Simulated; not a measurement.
LuSc4O: computed properties

Computed with DFT PBE, scalar-relativistic, plane waves, PAW.

Settings: cutoff 420 eV, Γ-centred mesh 8×8×8 on the computed 6-atom cell, Gaussian smearing of 0.10 eV; no spin polarisation.

The structure is relaxed at this level of theory with its symmetry kept, and needn't be the ground state of this composition.

```
Lu Sc O
1.0
     2.63214   -6.16864    0.00000
     2.63214    6.16864    0.00000
     0.00000    0.00000    5.34716
Lu Sc O
1 4 1
Direct
  0.00000 0.00000 0.50000
  0.34860 0.65140 0.00000
  0.65140 0.34860 0.00000
  0.00000 0.50000 0.50000
  0.50000 0.00000 0.50000
  0.50000 0.50000 0.00000
```

| Property | Result |
| --- | --- |
| Space group | Cmmm (No. 65) |
| Volume per atom | 28.94 Å³ |
| Formation energy from the elements' standard states (uncorrected) | -0.149 eV/atom |
| Kohn–Sham band gap | none (metal) |
| Density of states at the Fermi level | 3.9 states/eV per cell |
| Orbital (Löwdin) character within 0.5 eV of the Fermi level | Sc 3d 71 %, Lu 5d 14 %, unprojected 6 % |
| Bader charge by site (e) | Lu (1 in the cell) 0.43, Sc (2 in the cell) 0.96, Sc (2 in the cell) -0.51, O (1 in the cell) -1.34 |

Spin-orbit coupling is left out, which matters for the bands of heavy elements. Spin polarisation was left out, and a magnetic state may lie lower.

Another cell of LuSc4O relaxed alike, in P4/mmm, lies 0.39 eV/atom lower, so this cell isn't the stable form at this level.

The cell was found from a structure generator's guess, not taken from experiment. Löwdin shares on free-atom orbitals overweight diffuse shells.

Wall time of the runs with 6 atoms in the input, where recorded: PBE cell relaxation (2 runs), 2.8 to 3.8 min each; PBE single point, 3.9 min. They ran on one thread of Intel Xeon at 2.7 GHz. Launch command: `dft run input.yaml --threads 1 --pin off --max-ram 2560MiB --backend cpu --events-out ev --progress --plain --runs-dir out`. This isn't a like-for-like benchmark. The hosts were shared, so the times are rough. The program was a development build.
